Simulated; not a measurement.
The calculation used DFT PBE, scalar-relativistic, plane waves, PAW. All cells share a 420 eV cutoff and Γ-centred k meshes spaced at most about 0.3 Å⁻¹ (2π included). No spin polarisation.

All energies are static (0 K, no zero-point motion).

Two forms of La₃YO₆ were relaxed alike.

A.

Space group P-6m2 (No. 187). a = 6.273 Å, b = 6.273 Å, c = 6.461 Å, α = 90.00°, β = 90.00°, γ = 120.00°
```json
{"atom": "La", "site": "1a", "symmetry": "-6m2", "x": "0.0000", "y": "0.0000", "z": "0.0000"}
{"atom": "La", "site": "1c", "symmetry": "-6m2", "x": "0.3333", "y": "0.6667", "z": "0.0000"}
{"atom": "La", "site": "1d", "symmetry": "-6m2", "x": "0.3333", "y": "0.6667", "z": "0.5000"}
{"atom": "Y", "site": "1b", "symmetry": "-6m2", "x": "0.0000", "y": "0.0000", "z": "0.5000"}
{"atom": "O", "site": "6n", "symmetry": ".m.", "x": "0.1628", "y": "0.8372", "z": "0.7429"}
```

B.

Space group P3m1 (No. 156). a = 3.880 Å, b = 3.880 Å, c = 12.227 Å, α = 90.00°, β = 90.00°, γ = 120.00°
| atom | site | symmetry | x | y | z |
| --- | --- | --- | --- | --- | --- |
| La | 1a | 3m. | 0.0000 | 0.0000 | 0.8726 |
| La | 1c | 3m. | 0.6667 | 0.3333 | 0.1277 |
| La | 1c | 3m. | 0.6667 | 0.3333 | 0.6116 |
| Y | 1a | 3m. | 0.0000 | 0.0000 | 0.3714 |
| O | 1a | 3m. | 0.0000 | 0.0000 | 0.1888 |
| O | 1a | 3m. | 0.0000 | 0.0000 | 0.6727 |
| O | 1c | 3m. | 0.6667 | 0.3333 | 0.3329 |
| O | 1c | 3m. | 0.6667 | 0.3333 | 0.8212 |
| O | 1b | 3m. | 0.3333 | 0.6667 | 0.0076 |
| O | 1b | 3m. | 0.3333 | 0.6667 | 0.4936 |

Question: Which would you expect to be lower, and how large is the difference?

Answer: B is lower, by 197 meV/atom. A has space group P-6m2 (No. 187), 22.0 Å³/atom and a gap of 1.65 eV on its mesh; B has space group P3m1 (No. 156), 15.9 Å³/atom and a gap of 3.90 eV. Counting O atoms around La and Y (those within 1.25 times the shortest such distance or 1.15 times the sum of covalent radii, 1.27 where that leaves under three; a plus sign parts nearer from farther groups; a slash parts the counts of unlike sites), A has La 6, Y 6 and B has La 4+3/7, Y 4+3. The denser one is the lower, and pressure would at first widen the difference. In A, La on its first site has 6 O at 2.43 Å and 2 Y at 3.23 Å; around Y lie 6 O at 2.36 Å, 2 La at 3.23 Å and 3 La at 3.62 Å; O has 1 Y at 2.36 Å and 3 La at 2.43–2.49 Å; 2 more sites not described. In B, around La on its first site lie 4 O at 2.33–2.44 Å and 3 O at 2.78 Å; Y is surrounded by 4 O at 2.23–2.29 Å, 3 O at 2.69 Å, 1 O at 3.68 Å and 6 La at 3.69–3.73 Å; around O on its first site lie 1 Y at 2.23 Å, 3 La at 2.36 Å, 3 O at 2.85 Å and 3 O at 3.15 Å; 7 more sites not described. Both come from invented guesses. Checks on B: phonons real on a 2×2×1 q mesh, imaginary between its points (to 9i cm⁻¹, which can come from the interpolation).

Kohn–Sham gaps at this level usually fall short of measured ones. Cells relaxed within their symmetry can be saddle points.
